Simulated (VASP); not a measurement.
# CF4 in VASP: a series of runs

One molecule, CF4, is run at these levels: rev-vdW-DF2, LDA, PBEsol, PBE+D3; tasks: single point.

Everything below comes from runs of VASP 6.6.1. Logs are shortened: lines on timing, memory, paths and dates and some standing lists are left out, and cuts for length are marked.

### Step 1. The structure

The cell holds a molecule in a box, 5 atoms: a = 12.543 Å, b = 13.043 Å, c = 13.543 Å, α = 90.00°, β = 90.00°, γ = 90.00°.

### Step 2. Single point, rev-vdW-DF2

INCAR reads:

```
SYSTEM = CF4
  PREC = Accurate
  ENCUT = 400
  EDIFF = 1E-6
  ISMEAR = 0
  SIGMA = 0.01
  LREAL = .False.
  LASPH = .True.
  NELM = 100
  ALGO = Fast
  ISIF = 2
  LWAVE = .False.
  LCHARG = .False.
  GGA = MK
  LUSE_VDW = .True.
  AGGAC = 0.0
  PARAM1 = 0.1234
  PARAM2 = 0.711357
  ZAB_VDW = -1.8867
  ISYM = 0
```

KPOINTS reads:

```
Automatic mesh
0
Gamma
  1 1 1
  0 0 0
```

POSCAR reads:

```
CF4                                     
1.0
   12.5430149288      0.0000000000      0.0000000000
    0.0000000000     13.0430149288      0.0000000000
    0.0000000000      0.0000000000     13.5430149288
  C               F             
     1     4
Selective dynamics
Direct
     0.4999999938000030    0.5038334516000020    0.5000000197999981   F   F   F
     0.4108550892852712    0.4697829931282892    0.4556695974732451   T   T   T
     0.4803397291935710    0.5202988281108399    0.5963033369459901   T   T   T
     0.5775192671164548    0.4332963787055970    0.4906425863438669   T   T   T
     0.5312876541221038    0.5919520167732998    0.4573850555596225   T   T   T
```

Potentials or basis: VASP PAW PBE potentials, release 64 (C, F).

On the command line:

```console
cat potpaw_PBE.64/C/POTCAR potpaw_PBE.64/F/POTCAR > POTCAR
mpirun -np 4 vasp_gam > vasp.out
```

OUTCAR:

```text
SYSTEM = CF4
   PREC = Accurate
   ENCUT = 400
   EDIFF = 1E-6
   ISMEAR = 0
   LREAL = .False.
   LASPH = .True.
   NELM = 100
   ISIF = 2
   GGA = MK
   ISYM = 0

 ion  position               nearest neighbor table
   1  0.500  0.504  0.500-   4 1.34   2 1.34   3 1.34   5 1.34
   2  0.411  0.470  0.456-   1 1.34
   3  0.480  0.520  0.596-   1 1.34
   4  0.578  0.433  0.491-   1 1.34
   5  0.531  0.592  0.457-   1 1.34

IMPORTANT INFORMATION: All symmetrisations will be switched off!
NOSYMM: (Re-)initialisation of all symmetry stuff for point group C_1.

----------------------------------------------------------------------------------------

                                     Primitive cell

  volume of cell :    2215.6201

  direct lattice vectors                    reciprocal lattice vectors
    12.543014929  0.000000000  0.000000000     0.079725649  0.000000000  0.000000000
     0.000000000 13.043014929  0.000000000     0.000000000  0.076669390  0.000000000
     0.000000000  0.000000000 13.543014929     0.000000000  0.000000000  0.073838802

  length of vectors
    12.543014929 13.043014929 13.543014929     0.079725649  0.076669390  0.073838802

  position of ions in fractional coordinates (direct lattice)
     0.499999994  0.503833452  0.500000020
     0.410855089  0.469782993  0.455669597
     0.480339729  0.520298828  0.596303337
     0.577519267  0.433296379  0.490642586
     0.531287654  0.591952017  0.457385056

  ion indices of the primitive-cell ions
   primitive index   ion index
                 1           1
                 2           2
                 3           3
                 4           4
                 5           5

----------------------------------------------------------------------------------------

 KPOINTS: Automatic mesh

Automatic generation of k-mesh.
 Grid dimensions read from file:
 generate k-points for:    1    1    1

 Generating k-lattice:

  Cartesian coordinates                     Fractional coordinates (reciprocal lattice)
     0.079725649  0.000000000  0.000000000     1.000000000  0.000000000  0.000000000
     0.000000000  0.076669390  0.000000000     0.000000000  1.000000000  0.000000000
     0.000000000  0.000000000  0.073838802     0.000000000  0.000000000  1.000000000

  Length of vectors
     0.079725649  0.076669390  0.073838802

  Shift w.r.t. Gamma in fractional coordinates (k-lattice)
     0.000000000  0.000000000  0.000000000

 Subroutine IBZKPT returns following result:
 ===========================================

 Found      1 irreducible k-points:

 Following reciprocal coordinates:
            Coordinates               Weight
  0.000000  0.000000  0.000000      1.000000
   k-points           NKPTS =      1   k-points in BZ     NKDIM =      1   number of bands    NBANDS=     20
   number of dos      NEDOS =    301   number of ions     NIONS =      5
   total plane-waves  NPLWV = 680400
   dimension x,y,z NGX =    84 NGY =   90 NGZ =   90
   dimension x,y,z NGXF=   168 NGYF=  180 NGZF=  180
   ions per type =               1   4
   NGX,Y,Z   is equivalent  to a cutoff of  11.13, 11.47, 11.05 a.u.
   NGXF,Y,Z  is equivalent  to a cutoff of  22.27, 22.94, 22.10 a.u.
 SYSTEM =  CF4
   PREC   = accura    normal or accurate (medium, high low for compatibility)
   ISTART =      0    job   : 0-new  1-cont  2-samecut
   ICHARG =      2    charge: 1-file 2-atom 10-const
   ISPIN  =      1    spin polarized calculation?
   LNONCOLLINEAR =      F non collinear calculations
   LSORBIT =      F    spin-orbit coupling
   LASPH  =      T    aspherical Exc in radial PAW
   ENCUT  =  400.0 eV  29.40 Ry    5.42 a.u.  20.45 21.27 22.09*2*pi/ulx,y,z
   NELM   =    100;   NELMIN=  2; NELMDL= -5     # of ELM steps
   EDIFF  = 0.1E-05   stopping-criterion for ELM
   LREAL  =      F    real-space projection
   EDIFFG = 0.1E-04   stopping-criterion for IOM
   NSW    =      0    number of steps for IOM
   IBRION =     -1    ionic relax: 0-MD 1-quasi-New 2-CG
   NFREE  =      0    steps in history (QN), initial steepest desc. (CG)
   ISIF   =      2    stress and relaxation
   ISYM   =      0    0-nonsym 1-usesym 2-fastsym
   POTIM  = 0.5000    time-step for ionic-motion
   TEBEG  =    0.0;   TEEND  =   0.0 temperature during run
   PSTRESS=    0.0 pullay stress
   NELECT =      32.0000    total number of electrons
   NUPDOWN=      -1.0000    fix difference up-down
   EMIN   =  10.00;   EMAX   =-10.00  energy-range for DOS
   EFERMI =   0.00;   METHOD = LEGACY
   ISMEAR =     0;   SIGMA  =   0.01  broadening in eV -4-tet -1-fermi 0-gaus
   EFERMI_NEDOS =   21; number of points for ismear=-14 and -15
   IALGO  =     68    algorithm
   IMIX   =      4    mixing-type and parameters
     AMIX     =   0.40;   BMIX     =  1.00
     AMIX_MAG =   1.60;   BMIX_MAG =  1.00
  volume/ion in A,a.u.               =     443.12      2990.35
  Fermi-wavevector in a.u.,A,eV,Ry     =   0.398682  0.753399  2.162607  0.158947
  Thomas-Fermi vector in A             =   1.346378
   LORBIT       =      0    0 simple, 1 ext, 2 COOP (PROOUT), +10 PAW based schemes
   GGA     = MK    functional components
   LHFCALC =     F    Hartree Fock is set to
   AEXX    =    0.0000 exact exchange contribution
   IVDW_NL    =     1    kernel type
   BPARAM     = 6.3000
   IVDW    =     0    specifies the selected vdW correction
   LEPSILON=     F    determine dielectric tensor
   LRPA    =     F    only Hartree local field effects (RPA)
 non-spin polarized calculation
 RMM-DIIS sequential band-by-band and
 Gauss-broadening in eV      SIGMA  =   0.01
  energy-cutoff  :      400.00
  volume of cell :     2215.62
 maximum number of plane-waves:     20128
 NGX is ok and might be reduce to    84
   NGX = 41   NGY = 43   NGZ = 45

 number of electron      32.0000008 magnetization

 Free energy of the ion-electron system (eV)
  ---------------------------------------------------
  ext. energy  EPLUGINS =         0.00000000
  ---------------------------------------------------
  free energy    TOTEN  =       -17.66782723 eV

  energy without entropy =      -17.66782723  energy(sigma->0) =      -17.66782723

 E-fermi : -10.4251     XC(G=0):  -0.7833

 val. band max:      -10.5227741733   @ k =   0.0000   0.0000   0.0000
 cond. band min:      -0.7582151826   @ k =   0.0000   0.0000   0.0000
 fundamental gap:      9.7645589907
 Fermi energy:       -10.4251433494

 k-point     1 :       0.0000    0.0000    0.0000
  band No.  band energies     occupation
      1     -34.5768      2.00000
      2     -31.7136      2.00000
      3     -31.7136      2.00000
      4     -31.7133      2.00000
      5     -18.2325      2.00000
      6     -15.8394      2.00000
      7     -15.8393      2.00000
      8     -15.8392      2.00000
      9     -12.2194      2.00000
     10     -12.2191      2.00000
     11     -11.7345      2.00000
     12     -11.7343      2.00000
     13     -11.7341      2.00000
     14     -10.5232      2.00000
     15     -10.5230      2.00000
     16     -10.5228      2.00000
     17      -0.7582      0.00000
     18       0.2799      0.00000
     19       0.3371      0.00000
     20       0.3455      0.00000

------------------------ aborting loop because EDIFF is reached ----------------------------------------

  FORCE on cell =-STRESS in cart. coord.  units (eV):
  Direction    XX          YY          ZZ          XY          YZ          ZX
  --------------------------------------------------------------------------------------
  -------------------------------------------------------------------------------------
  Total       -5.0557910     -5.1193465     -5.1007561     -0.0003587      0.0008192      0.0001855
  in kB       -3.6559850     -3.7019438     -3.6885005     -0.0002594      0.0005924      0.0001341
  external PRESSURE =      -3.6821431 kB  Pullay stress =       0.0000000 kB

 VOLUME and BASIS-vectors are now :
 -----------------------------------------------------------------------------
  energy-cutoff  :      400.00
  volume of cell :     2215.62
      direct lattice vectors                 reciprocal lattice vectors
    12.543014929  0.000000000  0.000000000     0.079725649  0.000000000  0.000000000
     0.000000000 13.043014929  0.000000000     0.000000000  0.076669390  0.000000000
     0.000000000  0.000000000 13.543014929     0.000000000  0.000000000  0.073838802

 POSITION                                       TOTAL-FORCE (eV/Angst)
 -----------------------------------------------------------------------------------
      6.27151      6.57151      6.77151        -0.000375      0.002792      0.000598
      5.15336      6.12739      6.17114         0.081405      0.031094      0.044085
      6.02491      6.78627      8.07574         0.019994     -0.015423     -0.096773
      7.24383      5.65149      6.64478        -0.071387      0.066593      0.009731
      6.66395      7.72084      6.19437        -0.029637     -0.085056      0.042358
 -----------------------------------------------------------------------------------
    total drift:                               -0.000028      0.001030     -0.003070

  FREE ENERGIE OF THE ION-ELECTRON SYSTEM (eV)
  ---------------------------------------------------
  free  energy   TOTEN  =       -17.6678272302 eV

  energy  without entropy=      -17.6678272302  energy(sigma->0) =      -17.66782723

Total vdW correction in eV:      7.2033543
```

Run time: 4.9 min. Hardware: 4 MPI ranks of Intel Xeon 6975P-C (Granite Rapids), shared host; peak memory 1.2 GiB.

Results:

| Property | Result |
| --- | --- |
| Free energy | -17.6678 eV |
| Largest force | 0.100 eV/Å |
| Gap between the frontier levels | 9.76 eV |

Forces on the atoms (eV/Å):
```
C    0.000  0.003  0.001
F    0.081  0.031  0.044
F    0.020 -0.015 -0.097
F   -0.071  0.067  0.010
F   -0.030 -0.085  0.042
```

Levels at points of the mesh, in eV from the valence-band top:
| k point | band 13 | band 14 | band 15 | band 16 | band 17 | band 18 | band 19 | band 20 |
| --- | --- | --- | --- | --- | --- | --- | --- | --- |
| (0.00, 0.00, 0.00) | -1.21 | 0.00 | 0.00 | 0.00 | 9.76 | 10.80 | 10.86 | 10.87 |

Caveat: the cutoff is under 1.25 times the usual one of these potentials, so pressure, stress and relaxed cells hold a basis-set (Pulay) error; the PAW data sets were made with another functional, which shifts forces and pressure a little.

### Step 3. Single point, LDA

Edit INCAR of step 2 so:

```diff
@@ -13,8 +13,3 @@
   LCHARG = .False.
-  GGA = MK
-  LUSE_VDW = .True.
-  AGGAC = 0.0
-  PARAM1 = 0.1234
-  PARAM2 = 0.711357
-  ZAB_VDW = -1.8867
+  GGA = CA
   ISYM = 0
```

KPOINTS is that of step 2.

POSCAR is that of step 2.

Potentials or basis: VASP PAW LDA potentials, release 64 (C, F).

On the command line:

```console
cat potpaw_LDA.64/C/POTCAR potpaw_LDA.64/F/POTCAR > POTCAR
mpirun -np 4 vasp_gam > vasp.out
```

It took 13 s on 4 MPI ranks of Intel Xeon 6975P-C (Granite Rapids), shared host; peak memory 0.4 GiB.

It converged, with:

| Quantity | Value |
| --- | --- |
| Free energy | -28.3466 eV |
| Largest force | 0.913 eV/Å |
| Gap between the frontier levels | 10.20 eV |

Forces in eV/Å, atoms in the order of the input:
```
C    0.000  0.003  0.000
F    0.758  0.300  0.407
F    0.168 -0.146 -0.885
F   -0.659  0.623  0.087
F   -0.266 -0.780  0.392
```

Levels at points of the mesh, in eV from the valence-band top:
```
           k point  band 13  band 14  band 15  band 16  band 17  band 18  band 19  band 20
(0.00, 0.00, 0.00)    -1.25     0.00     0.00     0.00    10.20    11.03    11.24    11.31
```

Caveat: the cutoff is under 1.25 times the usual one of these potentials, so pressure, stress and relaxed cells hold a basis-set (Pulay) error. A hybrid or GW would open this gap; LDA tends to underestimate it.

(Continued in part 2 of 2.)
